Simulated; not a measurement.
A series in volume scale on LaAs

Results calculated with an electronic-structure code, not measured. Periodic Kohn-Sham DFT of a crystal at fixed atoms, scaled to volume_scale times the given cell; pressure positive in compression, energy less spherical unpolarised free atoms, largest_vzz the field gradient of largest size among the nuclei.

The cell before it is scaled or strained (space group F-43m, No. 216):
```
cell vectors (Å)
   0.0000     3.4030     3.4030
   3.4030     0.0000     3.4030
   3.4030     3.4030     0.0000
atoms (fractions of the cell vectors)
La  0.00000  0.00000  0.00000
As  0.25000  0.25000  0.25000
```

Settings of every row: method frozen-core PAW; functional PBE; relativity scalar; k mesh 10x10x10; filling fermi-dirac; smearing width 0.03 eV; wave cutoff 420 eV; paw set soft_2.

Atom start moment: 0 on all atoms.

Limits: no spin-orbit coupling on heavy atoms; the cell comes from a prototype or a list of computed structures and needn't be the stable phase.

```csv
row,volume scale,V (Å³/atom),pressure (GPa)
1,0.95,37.438,2.413
2,0.975,38.423,?
3,1,39.41,0.042
4,1.025,40.393,-0.944
5,1.05,41.379,-1.817
```

Question: what pressure should row 2 give?

Worked fit of pressure. Take u = (V_r/V)^(2/3) − 1 with V_r = 39.901 Å³ an atom, which is twice the finite (Eulerian) strain; such expansions in the strain, on which the Birch-Murnaghan equation of state is built, carry the rest volume and the bulk modulus. The shown rows have u = 0.04339, 0.00829, -0.00814, -0.02396. Least squares give pressure = −0.4654 + 59.947 × u + 147.29 × u² GPa; a straight line predicts inner rows, each left out in turn, worse (root mean square 0.1 against 0.00083 GPa). All shown rows lie on it to the printed digit. The pressure vanishes at u = 0.0076, or V = 39.45 Å³ an atom, and there the bulk modulus at fixed shape and fractions is B = −V dP/dV = (2/3)(1 + u) dP/du = 41.8 GPa. The withheld row has u = 0.02548, so the fit gives −0.4654 + 59.947 × (0.02548) + 147.29 × (0.02548)² = 1.158 GPa.

The calculation gave 1.156 GPa. The fit lies 0.002 GPa (0.047 % of the column's range) above it; its largest miss of a shown row is 0.000 GPa.

Time and hardware: 5 timed runs behind this (inputs of 2 atoms) took 8.5 to 28 s of wall time each (median 9.2 s), on one thread of Arm Neoverse V2. Launch command: `dft run input.yaml --threads 1 --pin off --max-ram 2048MiB --backend cpu --events-out ev --progress --plain --runs-dir out`. The hosts were shared, and the program was a development build.
